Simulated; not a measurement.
Ribbons are cut from the relaxed HfO2 monolayer (P-3m1, bond 2.09 Å, gap on the mesh 4.86 eV); N counts dimer lines (armchair) or zigzag chains, and the edge energy is per length, the mean of both edges over the sheet.

The calculation used an electronic-structure code, DFT PBEsol, scalar-relativistic, plane waves, PAW.

Plane waves to 420 eV, a k mesh through Γ of 1×1×17 on the computed 15-atom cell and Gaussian smearing (0.05 eV); no spin polarisation.

Start (zigzag, N = 5):

```
Hf O
1.0
    22.00000    0.00000    0.00000
     0.00000   11.20000    0.00000
     0.00000    0.00000    3.21877
Hf O
5 10
Direct
  0.24659 0.50000 0.50000
  0.37329 0.50000 0.00000
  0.50000 0.50000 0.50000
  0.62671 0.50000 0.00000
  0.75341 0.50000 0.50000
  0.20435 0.58618 0.00000
  0.33106 0.58618 0.50000
  0.45776 0.58618 0.00000
  0.58447 0.58618 0.50000
  0.71118 0.58618 0.00000
  0.28882 0.41382 0.00000
  0.41553 0.41382 0.50000
  0.54224 0.41382 0.00000
  0.66894 0.41382 0.50000
  0.79565 0.41382 0.00000
```

Give the relaxed structure and its energy.

The free energy falls by 73 meV/atom.

| Item | Value |
| --- | --- |
| edge energy (eV/Å) | 0.376 |
| period (Å) | 3.190 |
| gap on the mesh (eV) | 4.25 |

Relaxed structure:
```yaml
crystal:
  lattice:
    - [22.00000, 0.00000, 0.00000]
    - [0.00000, 11.20000, 0.00000]
    - [0.00000, 0.00000, 3.18983]
  atoms:
    - { symbol: Hf, position: [0.24841, 0.51881, 0.50000] }
    - { symbol: Hf, position: [0.37262, 0.49058, 0.00000] }
    - { symbol: Hf, position: [0.50000, 0.50000, 0.50000] }
    - { symbol: Hf, position: [0.62738, 0.50942, 0.00000] }
    - { symbol: Hf, position: [0.75159, 0.48119, 0.50000] }
    - { symbol: O, position: [0.20514, 0.57696, 0.00000] }
    - { symbol: O, position: [0.33180, 0.58896, 0.50000] }
    - { symbol: O, position: [0.45673, 0.58394, 0.00000] }
    - { symbol: O, position: [0.58424, 0.59073, 0.50000] }
    - { symbol: O, position: [0.71062, 0.58729, 0.00000] }
    - { symbol: O, position: [0.28938, 0.41271, 0.00000] }
    - { symbol: O, position: [0.41576, 0.40927, 0.50000] }
    - { symbol: O, position: [0.54327, 0.41606, 0.00000] }
    - { symbol: O, position: [0.66820, 0.41104, 0.50000] }
    - { symbol: O, position: [0.79486, 0.42304, 0.00000] }
```

Spin-orbit coupling is left out, which matters for the bands of heavy elements. The gap is read on a mesh, which can miss the band edges, so it can be too wide.

Edges run without spin may have a lower magnetic state.

Time: 4.1 min on 4 threads of Intel(R) Xeon(R) Platinum 8488C (Sapphire Rapids) (shared host), peak memory 2.4 GiB.